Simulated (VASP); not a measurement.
# CaSe in VASP: work function with PBE

Aim: the work function of CaSe with PBE.

All numbers are computed with VASP 6.6.1; they aren't measurements. Logs are shortened: lines on timing, memory, paths and dates and some standing lists are left out, and cuts for length are marked.

## 1. The structure

The cell holds a slab with vacuum, 4 atoms: a = 4.218 Å, b = 4.218 Å, c = 16.983 Å, α = 90.00°, β = 90.00°, γ = 90.00°.

The cell was built by a generator and needn't be a form met in nature.

## 2. Work function, PBE

The input, INCAR:

```
ALGO     = Normal         # electronic algorithm
DIPOL    = 0.5 0.5 0.500
EDIFF    = 1E-6           # SCF threshold, eV
ENCUT    = 520            # plane-wave cutoff, eV
GGA      = PE             # functional
IDIPOL   = 3            
ISIF     = 2              # what is computed and relaxed
ISMEAR   = 0              # smearing method
KPAR     = 2            
LASPH    = True           # aspherical terms in the spheres
LCHARG   = True           # write CHGCAR
LDIPOL   = True         
LREAL    = False          # projectors in reciprocal space
LVACPOTAV= True         
LVHAR    = True         
LWAVE    = False          # write WAVECAR
NELM     = 100            # most SCF steps
PREC     = Accurate       # precision mode
SIGMA    = 0.03           # smearing width, eV
```

The input, KPOINTS:

```
k-points
0
Gamma
  6 6 1
```

The input, POSCAR:

```
CaSe                                    
1.0
    4.2181464700      0.0000000000      0.0000000000
    0.0000000000      4.2181464700      0.0000000000
    0.0000000000      0.0000000000     16.9826800000
  Ca              Se            
     2     2
Direct
     0.0000000000000000    0.0000000000000000    0.4200320276992582
     0.5000000000000000    0.5000000000000000    0.5799679723007418
     0.5000000000000000    0.5000000000000000    0.4076711981715161
     0.0000000000000000    0.0000000000000000    0.5923288018284839
```

Potentials or basis: VASP PAW PBE potentials, release 64 (Ca_sv, Se).

The run is started by

```sh
cat potpaw_PBE.64/Ca_sv/POTCAR potpaw_PBE.64/Se/POTCAR > POTCAR
mpirun -np 2 vasp_std > vasp.out
```

OUTCAR:

```text
EDIFF = 1E-6
   ENCUT = 520
   GGA = PE
   ISIF = 2
   ISMEAR = 0
   LASPH = True
   LREAL = False
   NELM = 100
   PREC = Accurate

 ion  position               nearest neighbor table
   1  0.000  0.000  0.420-   4 2.93
   2  0.500  0.500  0.580-   3 2.93
   3  0.500  0.500  0.408-   2 2.93
   4  0.000  0.000  0.592-   1 2.93

  LATTYP: Found a simple tetragonal cell.
 ALAT       =     4.2181464700
 C/A-ratio  =     4.0261001179

  Lattice vectors:

 A1 = (   4.2181464700,   0.0000000000,   0.0000000000)
 A2 = (   0.0000000000,   4.2181464700,   0.0000000000)
 A3 = (   0.0000000000,   0.0000000000,  16.9826800000)

Analysis of symmetry for initial positions (statically):
=====================================================================
 Subroutine PRICEL returns:
 Original cell was already a primitive cell.

 Routine SETGRP: Setting up the symmetry group for a
 simple tetragonal supercell.

 Subroutine GETGRP returns: Found 16 space group operations
 (whereof  8 operations were pure point group operations)
 out of a pool of 16 trial point group operations.

The static configuration has the point symmetry C_4v.
 The point group associated with its full space group is D_4h.

Analysis of symmetry for dynamics (positions and initial velocities):
=====================================================================
 Subroutine PRICEL returns:
 Original cell was already a primitive cell.

 Routine SETGRP: Setting up the symmetry group for a
 simple tetragonal supercell.

 Subroutine GETGRP returns: Found 16 space group operations
 (whereof  8 operations were pure point group operations)
 out of a pool of 16 trial point group operations.

The dynamic configuration has the point symmetry C_4v.
 The point group associated with its full space group is D_4h.

 Subroutine INISYM returns: Found 16 space group operations
 (whereof  8 operations are pure point group operations),
 and found     1 'primitive' translations

----------------------------------------------------------------------------------------

                                     Primitive cell

  volume of cell :     302.1687

  direct lattice vectors                    reciprocal lattice vectors
     4.218146470  0.000000000  0.000000000     0.237070952  0.000000000  0.000000000
     0.000000000  4.218146470  0.000000000     0.000000000  0.237070952  0.000000000
     0.000000000  0.000000000 16.982680000     0.000000000  0.000000000  0.058883521

  length of vectors
     4.218146470  4.218146470 16.982680000     0.237070952  0.237070952  0.058883521

  position of ions in fractional coordinates (direct lattice)
     0.000000000  0.000000000  0.420032028
     0.500000000  0.500000000  0.579967972
     0.500000000  0.500000000  0.407671198
     0.000000000  0.000000000  0.592328802

  ion indices of the primitive-cell ions
   primitive index   ion index
                 1           1
                 2           2
                 3           3
                 4           4

----------------------------------------------------------------------------------------

 KPOINTS: k-points

Automatic generation of k-mesh.
 Grid dimensions read from file:
 generate k-points for:    6    6    1

 Generating k-lattice:

  Cartesian coordinates                     Fractional coordinates (reciprocal lattice)
     0.039511825  0.000000000  0.000000000     0.166666667  0.000000000  0.000000000
     0.000000000  0.039511825  0.000000000     0.000000000  0.166666667  0.000000000
     0.000000000  0.000000000  0.058883521     0.000000000  0.000000000  1.000000000

  Length of vectors
     0.039511825  0.039511825  0.058883521

  Shift w.r.t. Gamma in fractional coordinates (k-lattice)
     0.000000000  0.000000000  0.000000000

 Subroutine IBZKPT returns following result:
 ===========================================

 Found     10 irreducible k-points:

 Following reciprocal coordinates:
            Coordinates               Weight
  0.000000  0.000000  0.000000      1.000000
  0.166667  0.000000  0.000000      4.000000
  0.333333  0.000000  0.000000      4.000000
  0.500000  0.000000  0.000000      2.000000
  0.166667  0.166667  0.000000      4.000000
  0.333333  0.166667  0.000000      8.000000
  0.500000  0.166667  0.000000      4.000000
  0.333333  0.333333  0.000000      4.000000
  0.500000  0.333333  0.000000      4.000000
  0.500000  0.500000  0.000000      1.000000
   k-points           NKPTS =     10   k-points in BZ     NKDIM =     10   number of bands    NBANDS=     20
   number of dos      NEDOS =    301   number of ions     NIONS =      4
   total plane-waves  NPLWV = 129024
   dimension x,y,z NGX =    32 NGY =   32 NGZ =  126
   dimension x,y,z NGXF=    64 NGYF=   64 NGZF=  252
   ions per type =               2   2
   NGX,Y,Z   is equivalent  to a cutoff of  12.61, 12.61, 12.33 a.u.
   NGXF,Y,Z  is equivalent  to a cutoff of  25.22, 25.22, 24.67 a.u.
 SYSTEM =  unknown system
   PREC   = accura    normal or accurate (medium, high low for compatibility)
   ISTART =      0    job   : 0-new  1-cont  2-samecut
   ICHARG =      2    charge: 1-file 2-atom 10-const
   ISPIN  =      1    spin polarized calculation?
   LNONCOLLINEAR =      F non collinear calculations
   LSORBIT =      F    spin-orbit coupling
   LASPH  =      T    aspherical Exc in radial PAW
   ENCUT  =  520.0 eV  38.22 Ry    6.18 a.u.   7.84  7.84 31.58*2*pi/ulx,y,z
   NELM   =    100;   NELMIN=  2; NELMDL= -5     # of ELM steps
   EDIFF  = 0.1E-05   stopping-criterion for ELM
   LREAL  =      F    real-space projection
   EDIFFG = 0.1E-04   stopping-criterion for IOM
   NSW    =      0    number of steps for IOM
   IBRION =     -1    ionic relax: 0-MD 1-quasi-New 2-CG
   NFREE  =      0    steps in history (QN), initial steepest desc. (CG)
   ISIF   =      2    stress and relaxation
   ISYM   =      2    0-nonsym 1-usesym 2-fastsym
   POTIM  = 0.5000    time-step for ionic-motion
   TEBEG  =    0.0;   TEEND  =   0.0 temperature during run
   PSTRESS=    0.0 pullay stress
   NELECT =      32.0000    total number of electrons
   NUPDOWN=      -1.0000    fix difference up-down
   EMIN   =  10.00;   EMAX   =-10.00  energy-range for DOS
   EFERMI =   0.00;   METHOD = LEGACY
   ISMEAR =     0;   SIGMA  =   0.03  broadening in eV -4-tet -1-fermi 0-gaus
   EFERMI_NEDOS =   21; number of points for ismear=-14 and -15
   IALGO  =     38    algorithm
   IMIX   =      4    mixing-type and parameters
     AMIX     =   0.40;   BMIX     =  1.00
     AMIX_MAG =   1.60;   BMIX_MAG =  1.00
  volume/ion in A,a.u.               =      75.54       509.78
  Fermi-wavevector in a.u.,A,eV,Ry     =   0.774536  1.463661  8.162218  0.599906
  Thomas-Fermi vector in A             =   1.876613
   LORBIT       =      0    0 simple, 1 ext, 2 COOP (PROOUT), +10 PAW based schemes
   GGA     = PE    functional components
   LHFCALC =     F    Hartree Fock is set to
   AEXX    =    0.0000 exact exchange contribution
   IVDW    =     0    specifies the selected vdW correction
   LEPSILON=     F    determine dielectric tensor
   LRPA    =     F    only Hartree local field effects (RPA)
 non-spin polarized calculation
 Gauss-broadening in eV      SIGMA  =   0.03
  energy-cutoff  :      520.00
  volume of cell :      302.17
 maximum number of plane-waves:      8176
 NGX is ok and might be reduce to    32
   NGX = 15   NGY = 15   NGZ = 63

 number of electron      31.9999992 magnetization

 dipolmoment           0.000000      0.000000      0.000000 electrons x Angstroem

 Free energy of the ion-electron system (eV)
  ---------------------------------------------------
  ext. energy  EPLUGINS =         0.00000000
  ---------------------------------------------------
  free energy    TOTEN  =       -18.18940398 eV

  energy without entropy =      -18.18940398  energy(sigma->0) =      -18.18940398

 E-fermi :  -2.2510     XC(G=0):  -3.9089

 val. band max:       -2.4318171870   @ k =   0.0000   0.0000   0.0000
 cond. band min:       0.0417072223   @ k =   0.0000   0.0000   0.0000
 fundamental gap:      2.4735244093
 Fermi energy:        -2.2510293575

 k-point     1 :       0.0000    0.0000    0.0000
  band No.  band energies     occupation
      1     -42.3503      2.00000
      2     -42.3436      2.00000
      3     -23.4437      2.00000
      4     -23.3981      2.00000
      5     -23.3285      2.00000
      6     -23.3285      2.00000
[... 12 lines left out ...]
     19       1.0197      0.00000
     20       1.7425      0.00000

 k-point     2 :       0.1667    0.0000    0.0000
  band No.  band energies     occupation
      1     -42.3494      2.00000
      2     -42.3436      2.00000
      3     -23.4415      2.00000
      4     -23.4041      2.00000
      5     -23.3360      2.00000
      6     -23.3251      2.00000
[... 12 lines left out ...]
     19       1.4806      0.00000
     20       1.5885      0.00000

 k-point     3 :       0.3333    0.0000    0.0000
  band No.  band energies     occupation
      1     -42.3472      2.00000
      2     -42.3439      2.00000
      3     -23.4372      2.00000
      4     -23.4192      2.00000
      5     -23.3488      2.00000
      6     -23.3416      2.00000
[... 12 lines left out ...]
     19       1.9205      0.00000
     20       2.1887      0.00000

 k-point     4 :       0.5000    0.0000    0.0000
  band No.  band energies     occupation
      1     -42.3451      2.00000
      2     -42.3451      2.00000
      3     -23.4318      2.00000
      4     -23.4318      2.00000
      5     -23.3536      2.00000
      6     -23.3536      2.00000
[... 12 lines left out ...]
     19       2.7239      0.00000
     20       2.7262      0.00000

 k-point     5 :       0.1667    0.1667    0.0000
  band No.  band energies     occupation
      1     -42.3485      2.00000
      2     -42.3435      2.00000
      3     -23.4391      2.00000
      4     -23.4071      2.00000
      5     -23.3387      2.00000
      6     -23.3284      2.00000
[... 12 lines left out ...]
     19       1.5151      0.00000
     20       1.8776      0.00000

 k-point     6 :       0.3333    0.1667    0.0000
  band No.  band energies     occupation
      1     -42.3465      2.00000
      2     -42.3436      2.00000
      3     -23.4338      2.00000
      4     -23.4168      2.00000
      5     -23.3508      2.00000
      6     -23.3427      2.00000
[... 12 lines left out ...]
     19       2.0905      0.00000
     20       2.3239      0.00000

 k-point     7 :       0.5000    0.1667    0.0000
  band No.  band energies     occupation
      1     -42.3446      2.00000
      2     -42.3446      2.00000
      3     -23.4275      2.00000
      4     -23.4275      2.00000
      5     -23.3550      2.00000
      6     -23.3550      2.00000
[... 12 lines left out ...]
     19       2.4814      0.00000
     20       2.4815      0.00000

 k-point     8 :       0.3333    0.3333    0.0000
  band No.  band energies     occupation
      1     -42.3450      2.00000
      2     -42.3433      2.00000
      3     -23.4262      2.00000
      4     -23.4146      2.00000
      5     -23.3592      2.00000
      6     -23.3521      2.00000
[... 12 lines left out ...]
     19       2.3086      0.00000
     20       2.4294      0.00000

 k-point     9 :       0.5000    0.3333    0.0000
  band No.  band energies     occupation
      1     -42.3437      2.00000
      2     -42.3437      2.00000
      3     -23.4187      2.00000
      4     -23.4187      2.00000
      5     -23.3626      2.00000
      6     -23.3626      2.00000
[... 12 lines left out ...]
     19       2.5651      0.00000
     20       2.5659      0.00000

 k-point    10 :       0.5000    0.5000    0.0000
  band No.  band energies     occupation
      1     -42.3432      2.00000
      2     -42.3432      2.00000
      3     -23.4140      2.00000
      4     -23.4140      2.00000
      5     -23.3695      2.00000
      6     -23.3695      2.00000
[... 12 lines left out ...]
     19       2.5891      0.00000
     20       2.6272      0.00000

------------------------ aborting loop because EDIFF is reached ----------------------------------------

  FORCE on cell =-STRESS in cart. coord.  units (eV):
  Direction    XX          YY          ZZ          XY          YZ          ZX
  --------------------------------------------------------------------------------------
  -------------------------------------------------------------------------------------
  Total       -2.0116519     -2.0116519     -0.0176722      0.0000000      0.0000000     -0.0000000
  in kB      -10.6663020    -10.6663020     -0.0937028      0.0000000      0.0000000     -0.0000000
  external PRESSURE =      -7.1421023 kB  Pullay stress =       0.0000000 kB

 VOLUME and BASIS-vectors are now :
 -----------------------------------------------------------------------------
  energy-cutoff  :      520.00
  volume of cell :      302.17
      direct lattice vectors                 reciprocal lattice vectors
     4.218146470  0.000000000  0.000000000     0.237070952  0.000000000  0.000000000
     0.000000000  4.218146470  0.000000000     0.000000000  0.237070952  0.000000000
     0.000000000  0.000000000 16.982680000     0.000000000  0.000000000  0.058883521

 POSITION                                       TOTAL-FORCE (eV/Angst)
 -----------------------------------------------------------------------------------
      0.00000      0.00000      7.13327         0.000000     -0.000000     -0.001793
      2.10907      2.10907      9.84941         0.000000      0.000000      0.001793
      2.10907      2.10907      6.92335         0.000000      0.000000      0.001128
      0.00000      0.00000     10.05933         0.000000     -0.000000     -0.001128
 -----------------------------------------------------------------------------------
    total drift:                                0.000000     -0.000000      0.000000

  FREE ENERGIE OF THE ION-ELECTRON SYSTEM (eV)
  ---------------------------------------------------
  free  energy   TOTEN  =       -18.1894039761 eV

  energy  without entropy=      -18.1894039761  energy(sigma->0) =      -18.18940398

 vacuum level on the upper side and lower side of the slab         2.511         2.511
```

Wall time 42 s (2 MPI ranks of Intel Xeon Platinum 8488C (Sapphire Rapids), shared host); peak memory 0.36 GiB.

What came out:

- Free energy: -18.1894 eV
- Band gap on the k mesh: 2.47 eV, direct
- Ionisation potential of the upper face: 4.94 eV

A hybrid or GW would open this gap; PBE tends to underestimate it.
